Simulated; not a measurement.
Free-standing sheet of TePtS (a trial structure of the 1T type), cell area 12.271 Å²:

```
CELL_PARAMETERS angstrom
3.76418 0.00000 0.00000
-1.88209 3.25988 0.00000
0.00000 0.00000 32.00000
ATOMIC_POSITIONS crystal
Pt 0.00000 0.00000 0.50271
S 0.33333 0.66667 0.54024
Te 0.66667 0.33333 0.45705
```

These are results of DFT PBE+D3(BJ), scalar-relativistic, plane waves, PAW, not measurements. Cutoff 420 eV; k points 9×9×1 on the computed 3-atom cell (Γ-centred); Gaussian smearing, width 0.02 eV; no spin polarisation. The sheet is isolated along c (Coulomb cut-off).

In an external field along +c, atoms held, its energy changes by 13.787 meV a cell at +0.2 V/Å and by -27.434 meV at −0.2 V/Å.

(1) What dipole and polarisability along c does the sheet have?

(2) What thickness does that polarisability stand for?

(3) Predict the energy change at +0.35 V/Å.

Spin-orbit coupling is left out, which matters for the bands of heavy elements.

## Answers

(1) ΔE = −pF − αF²/2. The odd part gives p = −[ΔE(+F) − ΔE(−F)]/(2F) = -0.1031 e·Å a cell (-0.495 D; the two faces differ). The even part gives α = −[ΔE(+F) + ΔE(−F)]/F² = 0.3412 e·Å²/V.

(2) α/(ε0·A) = 0.3412 × 180.95/12.271 = 5.03 Å. For a slab of thickness t and dielectric constant ε this equals t(1 − 1/ε), so it is the thickness over which the sheet would screen the field wholly.

(3) −p·0.35 − α·0.35²/2 = 15.17 meV; the calculation gives 15.13 meV, so the response is still linear.

Wall time of the runs with 3 atoms in the input: PBE+D3(BJ) single point (3 runs), 15 s each; PBE+D3(BJ) cell relaxation, 40 s. They ran on one thread (processor not recorded). Each time covers all that its run computed. The program was a development build.
